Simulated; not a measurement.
**Relaxing chromium (dhcp)**

These are results of an electronic-structure code, DFT, PBE, plane waves (420 eV) with PAW, scalar-relativistic, not measurements.

k-point mesh 14×14×4, Fermi-Dirac smearing 0.05 eV, starting moments 1.50 ×4 μB. Cell and atoms relax.

Starting structure:

```yaml
crystal:
  lattice:
    - [2.569259227, 0.0, 0.0]
    - [-1.2846296135, 2.2250437595, 0.0]
    - [0.0, 0.0, 8.3912006354]
  atoms:
    - { symbol: Cr, position: [0.0, 0.0, 0.0], spin: 1.5 }
    - { symbol: Cr, position: [0.0, 0.0, 0.5], spin: 1.5 }
    - { symbol: Cr, position: [0.3333333333, 0.6666666667, 0.25], spin: 1.5 }
    - { symbol: Cr, position: [0.6666666667, 0.3333333333, 0.75], spin: 1.5 }
hamiltonian:
  xc: pbe
  pseudopotentials:
    kind: paw
    paw:
      Cr: "pseudopotentials/Cr.paw"
basis:
  ecutwfc: 420
  fft_grid_basis: typed
kpoints:
  mp_grid: { grid: [14, 14, 4], shift: [0, 0, 0] }
magnetization:
  spin_polarized: true
scf:
  occupations: { method: fermi_dirac, width: 0.05 }
relax:
  max_steps: 60
  f_tol: 0.01
  cell: {}
output:
  write_density: true
  write_potential: true
  elf: true
  volumetric_format: npy
```

Question: What cell does the relaxation end in?

Answer: P6_3/mmc with a = 2.497 Å, c = 8.813 Å (c/a = 3.529); 11.90 Å³ per atom against 11.99 at the start (-0.8 %).

Question: How much energy does the relaxation gain?

Answer: 24.8 meV per atom.

Question: Which magnetic state does it end in?

Answer: non-magnetic.

Run time: the PBE relaxation behind this (4 atoms in its input) took 4.4 min of wall time on one thread of Intel Xeon Platinum 8259CL (Skylake/Cascade Lake). The command was `dft run input.yaml --threads 1 --pin off --max-ram 3584MiB --backend cpu --events-out ev --progress --plain --runs-dir out`. The host was shared with other jobs. The program was a development build.
